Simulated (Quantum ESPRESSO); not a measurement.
CuO:

```
CELL_PARAMETERS angstrom
3.28802 0.00000 0.00000
-1.64401 2.84751 0.00000
0.00000 0.00000 5.38502
ATOMIC_POSITIONS crystal
Cu 0.66667 0.33333 0.00000
Cu 0.33333 0.66667 0.50000
O 0.66667 0.33333 0.62520
O 0.33333 0.66667 0.12520
```

Measurements of this composition are mostly on another form, of space group No. 15.

| Property | Result |
| --- | --- |
| Program | Quantum ESPRESSO 7.5 |
| Task | single point |
| Functional | PBE |
| Potentials or basis | SSSP 1.3 efficiency PBE |
| Cutoff | 748 eV |
| Density cutoff | 5987 eV |
| k mesh | 9 × 9 × 5 |
| Occupations | fermi-dirac, width 0.05 eV |
| Spin | no spin polarisation |

On this cell: pressure -9.4 GPa; largest force 0.074 eV/Å; band gap on the k mesh none (metal or under the smearing width).

The same run follows on a disturbed copy (atoms moved at random, drawn with an rms of 0.05 Å):

```
CELL_PARAMETERS angstrom
3.28802 0.00000 0.00000
-1.64401 2.84751 0.00000
0.00000 0.00000 5.38502
ATOMIC_POSITIONS crystal
Cu 0.67936 0.34198 0.00029
Cu 0.32089 0.66061 0.49451
O 0.65832 0.34545 0.62957
O 0.34802 0.67373 0.13199
```

Question: What does the disturbed cell give?

Answer: The energy (extrapolated to zero smearing) moves by +1.3 meV/atom; pressure -9.3 GPa; largest force 0.211 eV/Å; band gap on the k mesh none (metal or under the smearing width).

Forces in eV/Å, atoms in the order of the input:
```
Cu   0.004 -0.013 -0.134
Cu  -0.041  0.085  0.189
O    0.124 -0.093  0.073
O   -0.087  0.021 -0.127
```

Stress tensor (GPa, compression positive):
```
 -9.97  -0.53   0.01
 -0.53 -10.28  -0.13
  0.01  -0.13  -7.76
```

Caveats: the run has no spin polarisation; semilocal functionals often make such compounds metallic where correlation or magnetic order opens a gap, which also shifts bond lengths.

Of two timed runs behind this (PBE single point; inputs of 4 atoms), the shorter took 33 s of wall time and the longer 2.5 min, on one thread of Intel Xeon Platinum 8488C (Sapphire Rapids). Launch command: `OMP_NUM_THREADS=1 pw.x -in pw.in > pw.out`. The hosts were shared with other jobs, which can slow a run.
